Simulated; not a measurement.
This script for a ranking of structure types by relaxed energy of Ti on several prototypes with the DFT code, driven from Python holds a mistake.

The script, `ti_prototypes.py`:
```python
'''Relaxed energies of Ti in several structure types.'''

import warnings

import dft
import numpy as np
import spglib


def bcc(a_site, a):
    return dft.Crystal.bcc(a_site, a=a)


def fcc(a_site, a):
    return (
        dft.Lattice.fcc(a)
        .space_group(225)
        .atom(a_site, (0, 0, 0))
        .primitive()
    )


def hcp(a_site, a):
    return (
        dft.Lattice.from_parameters(a, a, 1.633 * a, alpha=90, beta=90, gamma=120)
        .space_group(194)
        .atom(a_site, (1 / 3, 2 / 3, 0.25))
    )


def diamond(first, a):
    return (
        dft.Lattice.fcc(a)
        .space_group(227, origin_choice=1)
        .atom(first, (0, 0, 0))
        .primitive()
    )


def sc(A, a):
    return (
        dft.Lattice.cubic(a)
        .space_group(221)
        .atom(A, (0, 0, 0))
    )


def run_phase(name, crystal, relax=True):
    calc = (
        crystal.calculation()
        .functional(dft.Functional.R2SCAN)
        .basis(24 * dft.Ha)
        .kpoints(4, 4)
        .occupations('fermi_dirac', width=0.1)
        .stress()
        .band_table()
    )
    if relax:
        calc = calc.relax(force_tolerance=0.02, max_steps=30, cell=True)
    return calc.run(threads=1, backend='cpu')

def bulk_modulus(name, outcome, step=0.01):
    # B = -V dP/dV from the pressures of two uniformly scaled cells, atoms held at their fractions
    pressure = []
    for factor in (1 - step, 1.0, 1 + step):
        cell = dft.Crystal(lattice=dft.Lattice.of(outcome.lattice.cell_ang * factor ** (1 / 3)))
        for site in outcome.report['lattice']['sites']:
            cell = cell.atom(site['symbol'], site['position_frac'])
        pressure.append(np.trace(run_phase(name, cell, relax=False).report['stress_gpa']) / 3)
    slope, bend = (pressure[0] - pressure[2]) / (2 * step), abs(pressure[0] + pressure[2] - 2 * pressure[1])
    # a jump of mesh or basis between the cells shows as a kink: no modulus then
    return float(slope) if bend < 12 * step**2 * abs(slope) + 0.15 and abs(pressure[1]) < 1.5 else float('nan')


def pressure_gpa(outcome):
    return float(np.trace(outcome.report['stress_gpa']) / 3)


def volume_per_atom(outcome):
    return abs(np.linalg.det(outcome.lattice.cell_ang)) / len(outcome.lattice.sites)


def space_group(outcome):
    sites = outcome.report['lattice']['sites']
    kinds = sorted({site['symbol'] for site in sites})
    cell = (outcome.lattice.cell_ang, [site['position_frac'] for site in sites], [kinds.index(site['symbol']) for site in sites])
    return spglib.get_spacegroup(cell, symprec=0.01)

# starting lattice constants are rough guesses; the relaxation finds the rest
warnings.simplefilter('ignore', dft.DeckWarning)

phases = {}
phases['bcc'] = bcc('Ti', 3.28)
phases['fcc'] = fcc('Ti', 4.13)
phases['hcp'] = hcp('Ti', 2.92)
phases['diamond'] = diamond('Ti', 5.68)
phases['sc'] = sc('Ti', 2.69)

done = {}
for name, crystal in phases.items():
    done[name] = run_phase(name, crystal)
    print(f'{name}: {done[name].report["energy_sigma0_ev"]:.4f} eV, {len(done[name].lattice.sites)} atoms')

energy = {name: o.report['energy_sigma0_ev'] / len(o.lattice.sites) for name, o in done.items()}
lowest = min(energy.values())
rows = [(name, len(o.lattice.sites), 1000 * (energy[name] - lowest), pressure_gpa(o), volume_per_atom(o), space_group(o), bulk_modulus(name, o)) for name, o in done.items()]
rows.sort(key=lambda row: row[2])
print('| phase | atoms | dE (meV/atom) | P (GPa) | V (A^3/atom) | space group | B (GPa) |')
print('| --- | --- | --- | --- | --- | --- | --- |')
for row in rows:
    print(f'| {row[0]} | {row[1]:d} | {row[2]:.1f} | {row[3]:.2f} | {row[4]:.3f} | {row[5]} | {row[6]:.0f} |')
print('order:', ' < '.join(row[0] for row in rows))
```

```console
$ python ti_prototypes.py
Traceback (most recent call last):
  File "ti_prototypes.py", line 101, in <module>
    done[name] = run_phase(name, crystal)
                 ~~~~~~~~~^^^^^^^^^^^^^^^
  File "ti_prototypes.py", line 53, in run_phase
    .kpoints(4, 4)
     ~~~~~~~^^^^^^
  ...
dft.errors.InputError: .kpoints: what is read by position is the divisions, one whole number for all three axes or three, or the one word "gamma", got (4, 4). The rest is named: spacing=, density=, length=, shift= (mesh steps: half a step is 0.5), center=, and points= for k-points listed one by one  [kpoints.mp_grid.grid]
$ echo $?
1
```
(Library frames cut from the traceback.)

Find the fault and give the corrected script.

The fault: the mesh has two divisions, not one or three. The correction:

```diff
--- before
+++ after
@@ -52,3 +52,3 @@
         .basis(24 * dft.Ha)
-        .kpoints(4, 4)
+        .kpoints(spacing=0.33)
         .occupations('fermi_dirac', width=0.1)
```

After the fix:

```console
$ python ti_prototypes.py
bcc: -2504.2307 eV, 1 atoms
fcc: -2504.2987 eV, 1 atoms
hcp: -5008.7565 eV, 2 atoms
diamond: -5003.5937 eV, 2 atoms
sc: -2503.4577 eV, 1 atoms
| phase | atoms | dE (meV/atom) | P (GPa) | V (A^3/atom) | space group | B (GPa) |
| --- | --- | --- | --- | --- | --- | --- |
| hcp | 2 | 0.0 | -0.01 | 17.298 | P6_3/mmc (194) | 118 |
| fcc | 1 | 79.5 | -0.02 | 17.424 | Fm-3m (225) | 104 |
| bcc | 1 | 147.6 | -0.05 | 17.285 | Im-3m (229) | 109 |
| sc | 1 | 920.6 | 0.00 | 18.285 | Pm-3m (221) | 83 |
| diamond | 2 | 2581.4 | 0.01 | 21.480 | Fd-3m (227) | 41 |
order: hcp < fcc < bcc < sc < diamond
```

Caveats:
- Total energies depend on the potentials; only differences at equal settings carry meaning.
- No spin polarisation was allowed.
- For the metals among these phases the mesh is modest: differences between phases can be off by up to 40 meV an atom.
- Pressure is positive in compression.
- The cells are built on prototypes, so most aren't the phase found in nature. Rows bear the name of their start, and a relaxation keeps or raises the symmetry. Differences under about 40 meV an atom lie within the error of mesh and functional.
- Hardware and time: 94 s on 1 thread of Arm Neoverse V1, on a shared host, peak memory 0.62 GiB.
